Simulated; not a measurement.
This guess for In₃B₂H₃ is about to be relaxed.

```
In B H
1.0
     4.82602    0.00000    0.00000
    -2.41301    4.17945    0.00000
     0.00000    0.00000    6.45609
In B H
3 2 3
Direct
  0.51795 0.48205 0.00000
  0.51795 0.03589 0.00000
  0.96411 0.48205 0.00000
  0.66667 0.33333 0.17732
  0.66667 0.33333 0.82268
  0.61140 0.38860 0.50000
  0.61140 0.22281 0.50000
  0.77719 0.38860 0.50000
```

These are results of an electronic-structure code, DFT PBE, scalar-relativistic, plane waves, PAW, not measurements. Cutoff 420 eV, Gaussian smearing, Γ-centred meshes. Cell and atoms relax first on a coarse mesh, the cell is then made exact in the group found at 0.06 to 0.08 Å, and last on a converged mesh; the steps can't lower the symmetry of their start. No spin polarisation.

A guess keeps its type if space group and coordination stay and the shape of the cell changes little (axis ratios within about 15 %, angles within 6°); the volume may change.

Problem. Does this structure survive the relaxation?

Solution. It doesn't keep its type. The symmetry stays P-6m2 (No. 187). The volume per atom grows by 34.9 %, from 16.3 to 22.0 Å³. The shortest distance goes from 0.80 Å (H–H) to 1.37 Å (B–H). The ratio c/a of the conventional cell changes by a factor of 0.62. Counting neighbours within 15 % of an atom's shortest distance, the start has B 3, H 2, In 2 and the end B 3, H 2, In 4. In detail, at the end around In lie 2 B at 2.55 Å, 2 H at 2.72 Å, 2 In at 3.03 Å and 2 In at 3.22 Å; B has 3 H at 1.37 Å, 1 B at 1.70 Å and 3 In at 2.55 Å; H has 2 B at 1.37 Å, 2 H at 1.86 Å and 2 In at 2.72 Å.

```yaml
crystal:
  lattice:
    - [6.24078, 0.00000, 0.00000]
    - [-3.12039, 5.40468, 0.00000]
    - [0.00000, 0.00000, 5.20883]
  atoms:
    - { symbol: In, position: [0.49494, 0.50506, 0.00000] }
    - { symbol: In, position: [0.49494, 0.98988, 0.00000] }
    - { symbol: In, position: [0.01012, 0.50506, 0.00000] }
    - { symbol: B, position: [0.66667, 0.33333, 0.33702] }
    - { symbol: B, position: [0.66667, 0.33333, 0.66298] }
    - { symbol: H, position: [0.56725, 0.43275, 0.50000] }
    - { symbol: H, position: [0.56725, 0.13449, 0.50000] }
    - { symbol: H, position: [0.86551, 0.43275, 0.50000] }
```

The last run used a 6×6×6 mesh for its 8-atom cell and Gaussian smearing of 0.10 eV. Symmetry constrained the relaxation, so the result can be a saddle point. Another cell of the same search, in P1, lies 0.39 eV/atom lower, so this cell isn't the stable form at this level.

Time and hardware: 3 of the runs behind this (PBE cell relaxation; inputs of 8 atoms) took 68 s to 7 min of wall time each, on 1 to 4 threads of Intel Xeon at 2.7 GHz. Launch command of the longest: `dft run input.yaml --threads 4 --pin off --max-ram 10240MiB --backend cpu --events-out ev --progress --plain --runs-dir out`. The hosts were shared with other jobs. The program was a development build.
